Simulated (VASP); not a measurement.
# B16N17 in VASP: further runs, part 2 of 2

VASP 6.6.1. The steps go on from the part before.

### 3 Single point, PBE, collinear spin, typed start

INCAR

```
SYSTEM = B16N17
PREC = Accurate
ENCUT = 520
EDIFF = 1E-6
ISMEAR = 0
SIGMA = 0.05
LREAL = Auto
LASPH = .True.
NELM = 150
ALGO = Normal
ISIF = 2
LWAVE = .False.
LCHARG = .True.
ISPIN = 2
MAGMOM = 0 0 0 0 0 0 0 0 0 0 0 0 0 0 0 0 0 0 0 0 0 0 0 0 0 0 0 0 0 0 0 0 0.48
LORBIT = 11
GGA = PE
LELF = .True.
LVHAR = .True.
NBANDS = 92
```

KPOINTS

```
regular mesh
0
Gamma
  1 1 1
  0 0 0
```

POSCAR

```
B16N17
1.0
   10.0400000000      0.0000000000      0.0000000000
   -5.0200000000      8.6948950000      0.0000000000
    0.0000000000      0.0000000000     11.0000000000
B N
16 17
Direct
    0.0054824564      0.0059376220      0.0973144545
    0.0012089430      0.2499764517      0.0885839091
    0.0011990608      0.4991232212      0.0887968182
    0.0054502474      0.7474457138      0.0974961818
    0.2519607312     -0.0000799320      0.0809681818
    0.2520106713      0.2509099880      0.0807014545
    0.2515049472      0.4996883804      0.0849814545
    0.2519776842      0.7489585556      0.0806477273
    0.5011604699     -0.0006414109      0.0812810000
    0.5011727939      0.2496724802      0.0815344545
    0.5009716226      0.4990667512      0.0898912727
    0.5009597148      0.7497690311      0.0895710909
    0.7492781113     -0.0018931798      0.0951590909
    0.7507904852      0.2493321656      0.0859558182
    0.7492732690      0.4990437492      0.0956410909
    0.7432088198      0.7456102690      0.1322463636
    0.1686672270      0.0838097527      0.0818041818
    0.1675976535      0.3328341515      0.0840572727
    0.1675781497      0.5826268172      0.0840577273
    0.1686264938      0.8327201191      0.0818728182
    0.4176747331      0.0827679920      0.0796168182
    0.4176033347      0.3325963108      0.0805245455
    0.4172248371      0.5825468853      0.0889045455
    0.4175784977      0.8328556009      0.0801752727
    0.6676952001      0.0829411971      0.0850766364
    0.6677000589      0.3326262134      0.0854085455
    0.6651494727      0.5793461566      0.1017695455
    0.6651571677      0.8336738972      0.1012509091
    0.9181190114      0.0830312499      0.0960636364
    0.9177315091      0.3328102295      0.0880580909
    0.9181122176      0.5829800130      0.0965361818
    0.9251551716      0.8365724945      0.1169038182
    0.8482652886      0.7985807764      0.2416948182
```

Potentials or basis: VASP PAW PBE potentials, release 64 (B, N).

Started as:

```sh
$ cat potpaw_PBE.64/B/POTCAR potpaw_PBE.64/N/POTCAR > POTCAR
$ mpirun -np 1 vasp_gam > vasp.out
```

OUTCAR:

```text
SYSTEM = B16N17
   PREC = Accurate
   ENCUT = 520
   EDIFF = 1E-6
   ISMEAR = 0
   LREAL = Auto
   LASPH = .True.
   NELM = 150
   ISIF = 2
   ISPIN = 2
   LORBIT = 11
   GGA = PE

 ion  position               nearest neighbor table
   1  0.005  0.006  0.097-  17 1.43  29 1.43  32 1.49
   2  0.001  0.250  0.089-  30 1.45  18 1.45  29 1.45
   3  0.001  0.499  0.089-  30 1.45  19 1.45  31 1.45
   4  0.005  0.747  0.097-  20 1.43  31 1.43  32 1.49
   5  0.252  1.000  0.081-  21 1.44  17 1.45  20 1.45
   6  0.252  0.251  0.081-  22 1.44  18 1.45  17 1.45
   7  0.252  0.500  0.085-  23 1.44  18 1.45  19 1.45
   8  0.252  0.749  0.081-  24 1.44  19 1.45  20 1.45
   9  0.501  0.999  0.081-  24 1.45  25 1.45  21 1.45
  10  0.501  0.250  0.082-  22 1.45  26 1.45  21 1.45
  11  0.501  0.499  0.090-  27 1.43  22 1.45  23 1.45
  12  0.501  0.750  0.090-  28 1.43  24 1.45  23 1.45
  13  0.749  0.998  0.095-  28 1.43  25 1.45  29 1.47
  14  0.751  0.249  0.086-  26 1.45  25 1.45  30 1.45
  15  0.749  0.499  0.096-  27 1.43  26 1.45  31 1.47
  16  0.743  0.746  0.132-  27 1.48  28 1.48  33 1.51  32 1.59
  17  0.169  0.084  0.082-   1 1.43   6 1.45   5 1.45
  18  0.168  0.333  0.084-   6 1.45   2 1.45   7 1.45
  19  0.168  0.583  0.084-   8 1.45   3 1.45   7 1.45
  20  0.169  0.833  0.082-   4 1.43   8 1.45   5 1.45
  21  0.418  0.083  0.080-   5 1.44   9 1.45  10 1.45
  22  0.418  0.333  0.081-   6 1.44  10 1.45  11 1.45
  23  0.417  0.583  0.089-   7 1.44  12 1.45  11 1.45
  24  0.418  0.833  0.080-   8 1.44   9 1.45  12 1.45
  25  0.668  0.083  0.085-  14 1.45   9 1.45  13 1.45
  26  0.668  0.333  0.085-  14 1.45  10 1.45  15 1.45
  27  0.665  0.579  0.102-  15 1.43  11 1.43  16 1.48
  28  0.665  0.834  0.101-  13 1.43  12 1.43  16 1.48
  29  0.918  0.083  0.096-   1 1.43   2 1.45  13 1.47
  30  0.918  0.333  0.088-   2 1.45   3 1.45  14 1.45
  31  0.918  0.583  0.097-   4 1.43   3 1.45  15 1.47
  32  0.925  0.837  0.117-   1 1.49   4 1.49  33 1.53  16 1.59
  33  0.848  0.799  0.242-  16 1.51  32 1.53

  LATTYP: Found a hexagonal cell.
 ALAT       =    10.0400000000
 C/A-ratio  =     1.0956175299

  Lattice vectors:

 A1 = (  10.0400000000,   0.0000000000,   0.0000000000)
 A2 = (  -5.0200000000,   8.6948950000,   0.0000000000)
 A3 = (   0.0000000000,   0.0000000000,  11.0000000000)

Analysis of symmetry for initial positions (statically):
=====================================================================
 Subroutine PRICEL returns:
 Original cell was already a primitive cell.

 Routine SETGRP: Setting up the symmetry group for a
 hexagonal supercell.

 Subroutine GETGRP returns: Found  1 space group operations
 (whereof  1 operations were pure point group operations)
 out of a pool of 24 trial point group operations.

The static configuration has the point symmetry C_1 .

Analysis of symmetry for dynamics (positions and initial velocities):
=====================================================================
 Subroutine PRICEL returns:
 Original cell was already a primitive cell.

 Routine SETGRP: Setting up the symmetry group for a
 hexagonal supercell.

 Subroutine GETGRP returns: Found  1 space group operations
 (whereof  1 operations were pure point group operations)
 out of a pool of 24 trial point group operations.

The dynamic configuration has the point symmetry C_1 .

Analysis of structural, dynamic, and magnetic symmetry:
=====================================================================
 Subroutine PRICEL returns:
 Original cell was already a primitive cell.

[... 161 lines left out ...]
   EFERMI_NEDOS =   21; number of points for ismear=-14 and -15
   IALGO  =     38    algorithm
   IMIX   =      4    mixing-type and parameters
     AMIX     =   0.40;   BMIX     =  1.00
     AMIX_MAG =   1.60;   BMIX_MAG =  1.00
  volume/ion in A,a.u.               =      29.10       196.37
  Fermi-wavevector in a.u.,A,eV,Ry     =   0.847023  1.600641  9.761469  0.717448
  Thomas-Fermi vector in A             =   1.962463
   LORBIT       =     11    0 simple, 1 ext, 2 COOP (PROOUT), +10 PAW based schemes
   GGA     = PE    functional components
   LHFCALC =     F    Hartree Fock is set to
   AEXX    =    0.0000 exact exchange contribution
   IVDW    =     0    specifies the selected vdW correction
   LEPSILON=     F    determine dielectric tensor
   LRPA    =     F    only Hartree local field effects (RPA)
 spin polarized calculation
 Gauss-broadening in eV      SIGMA  =   0.05
  energy-cutoff  :      520.00
  volume of cell :      960.26
 maximum number of plane-waves:     12900
 NGX is ok and might be reduce to    80
   NGX = 37   NGY = 37   NGZ = 41

 number of electron     132.9999999 magnetization       0.9999996

 Free energy of the ion-electron system (eV)
  ---------------------------------------------------
  ext. energy  EPLUGINS =         0.00000000
  ---------------------------------------------------
  free energy    TOTEN  =      -285.01532012 eV

  energy without entropy =     -285.01532012  energy(sigma->0) =     -285.01532012

 E-fermi :  -2.7512     XC(G=0):  -3.9163

 val. band max:       -3.0056089749   @ k =   0.0000   0.0000   0.0000
 cond. band min:      -1.6805200438   @ k =   0.0000   0.0000   0.0000
 fundamental gap:      1.3250889311
 Fermi energy:        -2.7511626565

 spin component 1

 k-point     1 :       0.0000    0.0000    0.0000
  band No.  band energies     occupation
      1     -22.5897      1.00000
      2     -20.9145      1.00000
      3     -20.0635      1.00000
      4     -20.0403      1.00000
      5     -19.9453      1.00000
      6     -19.8880      1.00000
[... 70 lines left out ...]
     77       2.6028      0.00000
     78       2.8605      0.00000
 Fermi energy:        -2.7511626565

 spin component 2

 k-point     1 :       0.0000    0.0000    0.0000
  band No.  band energies     occupation
      1     -22.2652      1.00000
      2     -20.8845      1.00000
      3     -20.0583      1.00000
      4     -20.0341      1.00000
      5     -19.9393      1.00000
      6     -19.8791      1.00000
[... 70 lines left out ...]
     77       2.6407      0.00000
     78       2.9021      0.00000
 [bands above 78 left out]

------------------------ aborting loop because EDIFF is reached ----------------------------------------

  FORCE on cell =-STRESS in cart. coord.  units (eV):
  Direction    XX          YY          ZZ          XY          YZ          ZX
  --------------------------------------------------------------------------------------
  -------------------------------------------------------------------------------------
  Total        4.3627243      3.9934058     -0.2011094      0.3271333     -0.0351938     -0.0282991
  in kB        7.2790988      6.6628999     -0.3355461      0.5458140     -0.0587199     -0.0472163
  external PRESSURE =       4.5354842 kB  Pullay stress =       0.0000000 kB

 VOLUME and BASIS-vectors are now :
 -----------------------------------------------------------------------------
  energy-cutoff  :      520.00
  volume of cell :      960.26
      direct lattice vectors                 reciprocal lattice vectors
    10.040000000  0.000000000  0.000000000     0.099601594  0.057505007  0.000000000
    -5.020000000  8.694895000  0.000000000     0.000000000  0.115010014  0.000000000
     0.000000000  0.000000000 11.000000000     0.000000000  0.000000000  0.090909091

 POSITION                                       TOTAL-FORCE (eV/Angst)
 -----------------------------------------------------------------------------------
      0.02524      0.05163      1.07046        -0.002623     -0.003622     -0.012627
     -1.24274      2.17352      0.97442        -0.000654      0.000800      0.002272
     -2.49356      4.33982      0.97677         0.000005     -0.003713     -0.001326
     -3.69746      6.49896      1.07246        -0.004584     -0.001580     -0.000290
     -2.48991      8.69420      0.89065        -0.002397     -0.004106      0.003193
      1.27062      2.18164      0.88772        -0.001406      0.000633      0.005414
[... 25 lines left out ...]
      5.08896      7.27391      1.28594         0.035031      0.018732     -0.047872
      4.50771      6.94358      2.65864        -0.014314     -0.019901      0.112206
 -----------------------------------------------------------------------------------
    total drift:                               -0.007971      0.002844      0.004069

  FREE ENERGIE OF THE ION-ELECTRON SYSTEM (eV)
  ---------------------------------------------------
  free  energy   TOTEN  =      -285.0153201195 eV

  energy  without entropy=     -285.0153201195  energy(sigma->0) =     -285.01532012

 total charge

# of ion       s       p       d       tot
------------------------------------------
    1        0.742   1.416   0.000   2.158
    2        0.738   1.421   0.000   2.159
    3        0.738   1.421   0.000   2.159
    4        0.742   1.416   0.000   2.158
    5        0.738   1.417   0.000   2.155
    6        0.741   1.429   0.000   2.170
[... 25 lines left out ...]
   32        1.222   2.708   0.000   3.930
   33        1.327   2.255   0.000   3.582
--------------------------------------------------
tot         32.679  69.635   0.000 102.314

 magnetization (x)

# of ion       s       p       d       tot
------------------------------------------
    1        0.006   0.012   0.000   0.017
    2       -0.000   0.000   0.000   0.000
    3       -0.000   0.000   0.000   0.000
    4        0.006   0.012   0.000   0.018
    5       -0.000   0.000   0.000  -0.000
    6        0.000   0.000   0.000   0.001
[... 25 lines left out ...]
   32       -0.001   0.010   0.000   0.009
   33        0.017   0.579   0.000   0.596
--------------------------------------------------
tot          0.031   0.661   0.000   0.692
```

Run time: 15 min. Hardware: 1 thread of Intel Xeon Platinum 8259CL at 2.50GHz (Skylake/Cascade Lake), shared host; peak memory 1.3 GiB.

What came out:

* Free energy: -285.0153 eV
* Largest force: 0.115 eV/Å
* Band gap on the k mesh: 1.33 eV, direct
* Net moment: 1.00 μB per cell
* Site moments: B +0.02, +0.00, -0.00, -0.02; N +0.00, -0.00, +0.02, +0.01, +0.60 μB
* Valence electrons inside the program's atomic spheres: B 2.16, 2.15, 2.17, 2.14; N 4.02, 4.01, 3.93, 3.58

Forces on the atoms (eV/Å):
```
B   -0.003 -0.004 -0.013
B   -0.001  0.001  0.002
B    0.000 -0.004 -0.001
B   -0.005 -0.002  0.000
B   -0.002 -0.004  0.003
B   -0.001  0.001  0.005
B   -0.001  0.000 -0.006
B    0.001  0.001  0.001
B   -0.002 -0.001  0.004
B   -0.002 -0.003  0.002
B   -0.002  0.001 -0.004
B    0.002 -0.002 -0.002
B    0.003  0.001 -0.005
B   -0.001  0.000 -0.001
B    0.001  0.004 -0.005
B   -0.037 -0.018 -0.045
N    0.000  0.000  0.011
N    0.002  0.000  0.005
N    0.002  0.003  0.009
N    0.001  0.003  0.008
N    0.002  0.003  0.000
N    0.002  0.002 -0.001
N    0.002  0.001  0.003
N    0.000  0.003  0.003
N    0.002  0.003 -0.007
N    0.002  0.002 -0.008
N    0.006  0.003 -0.008
N    0.004  0.004 -0.005
N    0.002 -0.004  0.002
N    0.002  0.003 -0.006
N    0.000  0.003 -0.004
N    0.035  0.019 -0.048
N   -0.014 -0.020  0.112
```

Levels at points of the mesh, in eV from the valence-band top:
Spin up:
```
           k point  band 64  band 65  band 66  band 67  band 68  band 69  band 70  band 71
(0.00, 0.00, 0.00)    -1.37    -1.30    -0.77    -0.18     3.67     4.35     4.46     4.50
```
Spin down:
```
           k point  band 63  band 64  band 65  band 66  band 67  band 68  band 69  band 70
(0.00, 0.00, 0.00)    -1.39    -1.34    -1.18     0.00     1.33     3.79     4.36     4.51
```

### 4 Single point, PBE, collinear spin, typed start

INCAR

```
SYSTEM = B16N17
ALGO = Normal ; EDIFF = 1E-6
ENCUT = 520 ; GGA = PE
ISIF = 2 ; ISMEAR = 0
ISPIN = 2 ; LASPH = .True.
LCHARG = .False. ; LORBIT = 11
LREAL = Auto ; LWAVE = .False.
MAGMOM = 0 0 0 0 0 0 0 0 0 0 0 0 0 0 0 0 0 0 0 0 0 0 0 0 0 0 0 0 0 0 0 0 0.48 ; NBANDS = 92
NELM = 150 ; PREC = Accurate
SIGMA = 0.05
```

KPOINTS

```
k-points
0
Gamma
  1 1 1
  0 0 0
```

POSCAR

```
B16N17
1.0
   10.0400000000      0.0000000000      0.0000000000
   -5.0200000000      8.6948950000      0.0000000000
    0.0000000000      0.0000000000     11.0000000000
B N
16 17
Direct
    0.0046861058      0.0071763949      0.1311571818
    0.0002798040      0.2490916797      0.0888955455
    0.0010707397      0.4980677743      0.0814220000
    0.0026374880      0.7446219880      0.0984080000
    0.2510026499      0.0007220329      0.0945350909
    0.2510124928      0.2490927147      0.0889000000
    0.2503678103      0.4985370151      0.0852128182
    0.2509260825      0.7488127229      0.0888680909
    0.5006999655     -0.0007974794      0.0853043636
    0.5003879249      0.2488523438      0.0812508182
    0.4991976209      0.4980683493      0.0814246364
    0.5000857398      0.7488119178      0.0888647273
    0.7519174187      0.0007246781      0.0945225455
    0.7506662283      0.2488555641      0.0812462727
    0.7501318940      0.4980647840      0.0822277273
    0.7441879533      0.7446267034      0.0983931818
    0.1706600672      0.0848247161      0.0999006364
    0.1674991496      0.3327984984      0.0884295455
    0.1674004611      0.5824216394      0.0846636364
    0.1670801178      0.8319229847      0.0964068182
    0.4174103551      0.0822894354      0.0844279091
    0.4175175695      0.3324809558      0.0803288182
    0.4172209020      0.5824204893      0.0846654545
    0.4172363230      0.8322728452      0.0877343636
    0.6670763346      0.0822923106      0.0844227273
    0.6672763835      0.3323545598      0.0800676364
    0.6662823666      0.5813820638      0.0833013636
    0.6670417487      0.8319241348      0.0963905455
    0.9163615951      0.0848229910      0.0998931818
    0.9171630412      0.3324802657      0.0803212727
    0.9172971907      0.5813788436      0.0833038182
    0.9136108705      0.8250235339      0.1178974545
    0.9531872073      0.9041532991      0.2417572727
```

Started as:

```sh
$ cat potpaw_PBE.64/B/POTCAR potpaw_PBE.64/N/POTCAR > POTCAR
$ mpirun -np 1 vasp_gam > vasp.out
```

It took 12 min on 1 thread of Intel Xeon Platinum 8259CL at 2.50GHz (Skylake/Cascade Lake), shared host; peak memory 1.3 GiB.

Results (log left out):

```yaml
Free_energy: -285.0161 eV
Largest_force: 0.113 eV/Å
Band_gap_on_the_k_mesh: 1.33 eV, direct
Net_moment: 1.00 μB per cell
Site_moments: B -0.02, +0.00, +0.02, -0.00; N +0.02, -0.00, +0.00, +0.01, +0.60 μB
Valence_electrons_inside_the_program's_atomic_spheres: B 2.15, 2.17, 2.16; N 4.02, 4.01, 3.93, 3.58
```

Forces on the atoms (eV/Å):
```
B   -0.002  0.043 -0.034
B    0.001 -0.005 -0.002
B   -0.001 -0.005 -0.001
B   -0.002  0.005 -0.008
B   -0.006  0.001  0.000
B    0.000 -0.004 -0.002
B    0.000 -0.004 -0.001
B    0.001  0.001  0.001
B   -0.001  0.003 -0.002
B   -0.002  0.000  0.000
B    0.001 -0.003  0.000
B    0.000  0.000  0.001
B    0.003  0.001  0.000
B    0.000 -0.001  0.000
B    0.000  0.001 -0.001
B    0.001  0.005 -0.006
N    0.002 -0.002  0.000
N   -0.001  0.002 -0.001
N    0.000  0.002  0.000
N    0.001 -0.001 -0.001
N    0.002  0.000  0.000
N    0.001  0.002  0.000
N    0.000  0.002  0.000
N    0.000 -0.002 -0.001
N    0.000 -0.001  0.000
N    0.001  0.001  0.000
N    0.001  0.000  0.001
N    0.001  0.000 -0.001
N   -0.002 -0.002 -0.001
N    0.000  0.002  0.000
N    0.000  0.001  0.001
N    0.001 -0.047 -0.057
N   -0.001  0.005  0.113
```

Levels at points of the mesh, in eV from the valence-band top:
Spin up:
| k point | band 64 | band 65 | band 66 | band 67 | band 68 | band 69 | band 70 | band 71 |
| --- | --- | --- | --- | --- | --- | --- | --- | --- |
| (0.00, 0.00, 0.00) | -1.37 | -1.30 | -0.76 | -0.18 | 3.66 | 4.35 | 4.45 | 4.49 |
Spin down:
```tsv
k point	band 64	band 65	band 66	band 67	band 68	band 69
(0.00, 0.00, 0.00)	-1.34	-1.18	0.00	1.33	3.78	4.36
```
